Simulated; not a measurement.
Level of theory: DFT PBE, scalar-relativistic, plane waves, PAW. All cells share a 420 eV cutoff and Γ-centred k meshes spaced at most about 0.3 Å⁻¹ (about 0.25 or finer for metals, 2π included). No spin polarisation.

Temperature and zero-point effects are left out.

Problem. Order these relaxed structures of ZrTi3Ge8 by energy, lowest first, with the energy over the lowest of them.
A.

```xyz
12
Lattice="7.4746 0.0000 0.0000 0.0000 1.8677 7.2800 0.0000 -1.8677 7.2800" Properties=species:S:1:pos:R:3 pbc="T T T"
Zr    3.7373    0.0000    1.5154
Ti    5.6141    0.0000   13.0363
Ti    1.8605    0.0000   13.0363
Ti    0.0000    0.0000    1.5629
Ge    5.6232    0.0000    3.6824
Ge    1.8514    0.0000    3.6824
Ge    0.0000    0.0000   10.9180
Ge    3.7373    0.0000   10.9857
Ge    5.6771    0.0000    8.1413
Ge    1.7975    0.0000    8.1413
Ge    0.0000    0.0000    6.3048
Ge    3.7373    0.0000    6.3528
```

B.

```xyz
12
Lattice="2.5653 -4.3876 0.0000 2.5653 4.3876 0.0000 0.0000 0.0000 8.9311" Properties=species:S:1:pos:R:3 pbc="T T T"
Zr    2.5653    0.0000    4.4655
Ti    0.0000    0.0000    0.0000
Ti    1.2827   -2.1938    2.2233
Ti    1.2827    2.1938    6.7078
Ge    2.5653   -2.9284    4.4655
Ge    2.5653    1.4863    0.0000
Ge    2.5653    2.9284    4.4655
Ge    2.5653   -1.4863    0.0000
Ge    3.8667    0.7289    6.7495
Ge    1.2640    0.7289    2.1816
Ge    1.2640   -0.7289    6.7495
Ge    3.8667   -0.7289    2.1816
```

Solution. A (0 meV/atom), B (11 meV/atom). Forms: A Amm2; B C222. Counting Ge atoms around Ti and Zr (those within 1.25 times the shortest such distance or 1.15 times the sum of covalent radii, 1.27 where that leaves under three; a plus sign parts nearer from farther groups; a slash parts the counts of unlike sites): A has Zr 10, Ti 10/8+2; B has Zr 10, Ti 10/4+6. A holds Ge–Ge nets (shortest 2.57 Å); in B the shortest Ge–Ge distance is 2.65 Å, near bonding range too. Both come from invented guesses. Shaken at random and relaxed again, A came back. Shaken at random and relaxed again, B came back.

For metals, differences of a few meV/atom aren't resolved. Cells without such a test can be saddle points. Some candidate types were left out of the draw beforehand, so a known form may be missing.
